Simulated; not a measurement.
All numbers below come from DFT PBE, scalar-relativistic, plane waves, PAW. All cells share a 420 eV cutoff and Γ-centred k meshes spaced about 0.3 Å⁻¹ or finer (0.25 for metals, 2π included). No spin polarisation.

All energies are static (0 K, no zero-point motion).

Two forms of Al6O were relaxed alike.

A.

```
Al O
1.0
     2.88639    0.00000    0.00000
    -1.44320    2.49969    0.00000
     0.00000    0.00000   14.48804
Al O
6 1
Direct
  0.33333 0.66667 0.06946
  0.00000 0.00000 0.86179
  0.66667 0.33333 0.69921
  0.00000 0.00000 0.38155
  0.33333 0.66667 0.54079
  0.66667 0.33333 0.22409
  0.00000 0.00000 0.00410
```

B.

```
Al O
1.0
    -3.36366    3.36366    2.71773
     3.36366   -3.36366    2.71773
     3.36366    3.36366   -2.71773
Al O
6 1
Cartesian
  1.3996 -1.3996 2.7177
  -1.3996 1.3996 2.7177
  1.9641 1.9641 0.0000
  1.3996 1.3996 2.7177
  0.0000 3.3637 1.3589
  3.3637 0.0000 1.3589
  0.0000 0.0000 2.7177
```

Task: Which would you expect to be lower, and how large is the difference?

Result: A is lower, by 172 meV/atom. A has space group P3m1 (No. 156), 14.9 Å³/atom and no gap on its mesh; B has space group I4/mmm (No. 139), 17.6 Å³/atom and no gap. Counting Al atoms around O (those within 1.25 times the shortest such distance or 1.15 times the sum of covalent radii), A and B both have O 4. The denser one is the lower, and pressure would at first widen the difference. Both come from trial cells of a structure search.

Trial moments fell under 0.15 μB along the way in P3m1 and I4/mmm; another start might hold them. With atoms moved at random, A came back. B had no clear such test and can be a saddle point.

Wall time of the runs, where recorded: PBE single point (4 runs, 7 atoms), 4.3 to 7.5 s each on one thread; PBE cell relaxation (2 runs, 7 atoms), 19 to 29 s each on one thread; PBE phonon run, 2.8 min on 3 threads. They ran on Intel Xeon 6975P-C (Granite Rapids). Launch command of the longest: `dft run input.yaml --threads 3 --pin off --max-ram 7680MiB --backend cpu --events-out ev --progress --plain --runs-dir out`. This isn't a like-for-like benchmark. The hosts were shared, so the times are rough. The program was a development build.
